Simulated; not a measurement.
# SrRh2 (Fd-3m): equation of state with a fit in Python

Where is the equilibrium volume of SrRh2 (Fd-3m), and how stiff is it? Aim: an equation of state with a fit, for SrRh2 (Fd-3m), run from a script.

The COD entry's cell or inner coordinates are ideal or old and differ from later refinements, so a difference from it is no clean test against experiment.

All numbers are computed with an electronic-structure code through its Python package. Level of theory: DFT PBEsol, plane waves, PAW.

## 1. The system

The structure is cubic, space group Fd-3m (No. 227). The conventional cell has a = 7.695 Å, b = 7.695 Å, c = 7.695 Å, α = 90.00°, β = 90.00°, γ = 90.00°. Sr (site symmetry -43m) has 12 Rh at 3.19 Å and 4 Sr at 3.33 Å as nearest neighbours. Rh (site symmetry -3m) has 6 Rh at 2.72 Å as nearest neighbours.

No structure file is read: the coordinates are typed or built in the script.

## 2. The code

eos_srrh2.py

```python
# -*- coding: utf-8 -*-
"""Equation of state of SrRh2."""

import dft as az
import numpy as np

vectors0 = np.array([
    [0.0, 3.8475, 3.8475],
    [3.8475, 0.0, 3.8475],
    [3.8475, 3.8475, 0.0],
])
sites = [
    ("Sr", [0.0, 0.0, 0.0]),
    ("Sr", [0.25, 0.25, 0.25]),
    ("Rh", [0.625, 0.625, 0.625]),
    ("Rh", [0.125, 0.625, 0.625]),
    ("Rh", [0.625, 0.625, 0.125]),
    ("Rh", [0.625, 0.125, 0.625]),
]


def crystal_on(cell):
    crystal = az.Crystal(lattice=az.Lattice.of(cell))
    for symbol, position in sites:
        crystal = crystal.atom(symbol, position)
    return crystal

# scale the volume, keep shape and fractions
volumes, energies, pressures = [], [], []
for scale in np.linspace(0.88, 1.12, 7):
    cell = vectors0 * scale ** (1 / 3)
    base = (
        crystal_on(cell).calculation()
        .functional(az.Functional.PBESOL)
        .basis(470)
        .occupations("fermi_dirac", width=0.05)
        .kpoints(6, 6, 6)
        .stress()
    )
    rep = base.run(threads=1).report
    volumes.append(abs(np.linalg.det(cell)) / len(sites))
    energies.append(rep["free_energy_ev"] / len(sites))
    pressures.append(np.trace(rep["stress_gpa"]) / 3)
    print(f"V = {volumes[-1]:8.4f} A^3/atom  F = {energies[-1]:.5f} eV/atom  P = {pressures[-1]:8.3f} GPa")

# third-order Birch-Murnaghan: a cubic in V^(-2/3)
x = np.array(volumes) ** (-2 / 3)
poly = np.polynomial.Polynomial.fit(x, energies, 3).convert()
roots = poly.deriv().roots()
x0 = min((r.real for r in roots if abs(r.imag) < 1e-9 and poly.deriv(2)(r.real) > 0), key=lambda r: abs(r - x.mean()))
v0 = x0 ** -1.5
b0 = 4 / 9 * poly.deriv(2)(x0) * v0 ** (-7 / 3) * 160.21766
b1 = 4 + 2 / 3 * x0 * poly.deriv(3)(x0) / poly.deriv(2)(x0)
print(f"V0 = {v0:.4f} A^3/atom, B0 = {b0:.1f} GPa, dB/dP = {b1:.2f}")
```

## 3. What the engine is handed

The package turns the script's settings into the engine's input (first run):

```yaml
crystal:
  lattice:
    - [0.0, 3.6869975800098125, 3.6869975800098125]
    - [3.6869975800098125, 0.0, 3.6869975800098125]
    - [3.6869975800098125, 3.6869975800098125, 0.0]
  atoms:
    - { symbol: Sr, position: [0.0, 0.0, 0.0] }
    - { symbol: Sr, position: [0.25, 0.25, 0.25] }
    - { symbol: Rh, position: [0.625, 0.625, 0.625] }
    - { symbol: Rh, position: [0.125, 0.625, 0.625] }
    - { symbol: Rh, position: [0.625, 0.625, 0.125] }
    - { symbol: Rh, position: [0.625, 0.125, 0.625] }
basis:
  ecutwfc: 470.0
kpoints:
  mp_grid:
    grid: [6, 6, 6]
hamiltonian:
  xc: pbesol
scf:
  occupations:
    method: fermi_dirac
    width: 0.05
output:
  stress: true
```

## 4. Running it

Run with:

```sh
> python eos_srrh2.py
```

The log of the run:

```text
V =  16.7070 A^3/atom  F = -5390.03322 eV/atom  P =   15.781 GPa
V =  17.4664 A^3/atom  F = -5390.08858 eV/atom  P =    7.887 GPa
V =  18.2258 A^3/atom  F = -5390.11061 eV/atom  P =    1.656 GPa
V =  18.9852 A^3/atom  F = -5390.10635 eV/atom  P =   -3.262 GPa
V =  19.7446 A^3/atom  F = -5390.08133 eV/atom  P =   -7.139 GPa
V =  20.5040 A^3/atom  F = -5390.03998 eV/atom  P =  -10.186 GPa
V =  21.2634 A^3/atom  F = -5389.98582 eV/atom  P =  -12.568 GPa
V0 = 18.4615 A^3/atom, B0 = 124.6 GPa, dB/dP = 4.77
```

It took 46 s on 1 thread of Arm Neoverse V1, shared host; peak memory 0.46 GiB.

## 5. Inputs of later runs

The engine's inputs for some of the other runs:

Run 2, against run 1:

```diff
@@ -3,3 +3,3 @@
-    - [0.0, 3.6869975800098125, 3.6869975800098125]
-    - [3.6869975800098125, 0.0, 3.6869975800098125]
-    - [3.6869975800098125, 3.6869975800098125, 0.0]
+    - [0.0, 3.7420355088770485, 3.7420355088770485]
+    - [3.7420355088770485, 0.0, 3.7420355088770485]
+    - [3.7420355088770485, 3.7420355088770485, 0.0]
```

Run 3, against run 1:

```diff
@@ -3,3 +3,3 @@
-    - [0.0, 3.6869975800098125, 3.6869975800098125]
-    - [3.6869975800098125, 0.0, 3.6869975800098125]
-    - [3.6869975800098125, 3.6869975800098125, 0.0]
+    - [0.0, 3.795500382394594, 3.795500382394594]
+    - [3.795500382394594, 0.0, 3.795500382394594]
+    - [3.795500382394594, 3.795500382394594, 0.0]
```

Run 5, against run 1:

```diff
@@ -3,3 +3,3 @@
-    - [0.0, 3.6869975800098125, 3.6869975800098125]
-    - [3.6869975800098125, 0.0, 3.6869975800098125]
-    - [3.6869975800098125, 3.6869975800098125, 0.0]
+    - [0.0, 3.898130806198132, 3.898130806198132]
+    - [3.898130806198132, 0.0, 3.898130806198132]
+    - [3.898130806198132, 3.898130806198132, 0.0]
```

Lines on the test bed's own set-up are left out of the output.

A comment line of the script is reworded here; the code is as run.

## 6. The runs side by side

One row for each of the 7 runs:

```csv
run,volume (Å³/atom),energy from run 3 (meV/atom),pressure (GPa),SCF cycles,CPU time (s)
1,16.707,77.39,15.78,7,5.7
2,17.466,22.03,7.89,7,6.2
3,18.226,0.00,1.66,7,5.4
4,18.985,4.26,-3.26,7,6.8
5,19.745,29.27,-7.14,7,6.1
6,20.504,70.63,-10.19,7,7.3
7,21.263,124.79,-12.57,7,7.3
```

Energies are free energies F = E - TS of the smeared occupations. 

## 7. Summary of results

| quantity | value |
| --- | --- |
| runs compared | 7 |
| range of energy | 124.79 meV/atom |
| lowest point, volume (Å³/atom) | 18.226 |
| equilibrium volume (fit) | 18.46 Å³/atom |
| bulk modulus (fit) | 125 GPa |

**Reading.** A third-order Birch-Murnaghan fit through the 7 points has its minimum at 18.46 Å³ an atom, 2.8 % below the typed cell, with a bulk modulus of 125 GPa and dB/dP = 4.8. From that minimum the energy rises by 78.6 meV an atom on the compressed side and 126.0 meV on the expanded side. What to keep in mind:
- Shape and fractional positions are held along the curve, so the bulk modulus is an upper value where they are free to relax.
- The mesh is modest for a metal, so energies can be off by several to tens of meV an atom and pressures by half a GPa or more; differences at equal mesh fare better.
- Of the deposited cell: the entry's cell lengths or inner coordinates differ somewhat from later room-temperature determinations.
- Pressure is positive in compression.
